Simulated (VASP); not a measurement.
Ge3N2, 5 atoms in the cell. It takes space group R32 (No. 155, trigonal). Conventional cell: a = 5.818 Å, b = 5.818 Å, c = 7.047 Å, α = 90.00°, β = 90.00°, γ = 120.00°. Ge (site symmetry 2) has 4 N at 2.28 to 2.34 Å and 4 Ge at 2.49 to 2.52 Å as nearest neighbours. Around N (site symmetry 3) lie 6 Ge at 2.28 to 2.34 Å. The cell was built by a generator and needn't be a form met in nature. The cell isn't the ideal one: species swapped into the Ni3Se2 type (R32, No. 155).

| Property | Result |
| --- | --- |
| Program | VASP 6.6.1 |
| Task | single point |
| Functional | PBE |
| Potentials or basis | VASP PAW PBE potentials, release 64 (Ge_d, N) |
| Cutoff | 520 eV |
| k mesh | 6 × 6 × 6 |
| Occupations | gaussian, width 0.1 eV |
| Spin | no spin polarisation |
| Dipole correction | no |
| Further INCAR settings | ALGO = Normal; EDIFF = 1e-07; NBANDS = 34 |

Potentials or basis: VASP PAW PBE potentials, release 64 (Ge_d, N).

The run is started by

```console
$ cat potpaw_PBE.64/Ge_d/POTCAR potpaw_PBE.64/N/POTCAR > POTCAR
$ mpirun -np 1 vasp_std > vasp.out
```

Hardware: 1 thread of Intel(R) Xeon(R) Platinum 8559C (Emerald Rapids) (shared host).

Problem. Estimate the wall time of this run.

Solution. Wall time 36 s on 1 thread of Intel(R) Xeon(R) Platinum 8559C (Emerald Rapids), with other jobs on the host, peak memory 0.19 GiB. Counts: scf iterations 15, k points 32.
